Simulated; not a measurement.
Method: DFT PBE, scalar-relativistic, plane waves, PAW, and for the lanthanide a 4f-in-core norm-conserving potential. Settings: cutoff 660 eV, Γ-centred meshes spaced at most about 0.3 Å⁻¹, and about 0.25 Å⁻¹ or finer for metals (2π included), Gaussian smearing. No spin polarisation.

Temperature and zero-point effects are left out.

Two forms of Ba₃PrBr were relaxed alike.

A.

Space group Pm-3m (No. 221). a = 6.462 Å, b = 6.462 Å, c = 6.462 Å, α = 90.00°, β = 90.00°, γ = 90.00°
```tsv
atom	site	symmetry	x	y	z
Ba	3d	4/mm.m	0.5000	0.0000	0.0000
Pr	1a	m-3m	0.0000	0.0000	0.0000
Br	1b	m-3m	0.5000	0.5000	0.5000
```

B.

Space group Pm-3m (No. 221). a = 6.348 Å, b = 6.348 Å, c = 6.348 Å, α = 90.00°, β = 90.00°, γ = 90.00°
| atom | site | symmetry | x | y | z |
| --- | --- | --- | --- | --- | --- |
| Ba | 3d | 4/mm.m | 0.5000 | 0.0000 | 0.0000 |
| Pr | 1b | m-3m | 0.5000 | 0.5000 | 0.5000 |
| Br | 1a | m-3m | 0.0000 | 0.0000 | 0.0000 |

Question: Which placement of the atoms is lower in energy, and by how much?

Answer: B is lower, by 0.52 eV/atom. The two share one framework of sites and differ in which element sits where. A has the antiperovskite type, space group Pm-3m (No. 221), 54.0 Å³/atom and no gap on its mesh; B has the antiperovskite type, space group Pm-3m (No. 221), 51.2 Å³/atom and no gap. Counting Ba or Pr atoms around Br (for each partner element, those within 1.25 times its shortest distance or 1.15 times the sum of covalent radii, where it is the nearest in units of that sum or under 1.3; the shortest distance is added where it exceeds 1.18 times the sum of covalent radii), A has Br 12 from 4.6 Å and B has Br 6. The denser one is the lower, and pressure would at first widen the difference. Both come from invented guesses.

Cells relaxed within their symmetry can be saddle points.

The lanthanide is trivalent by construction, without f bands, f moments or other valences.
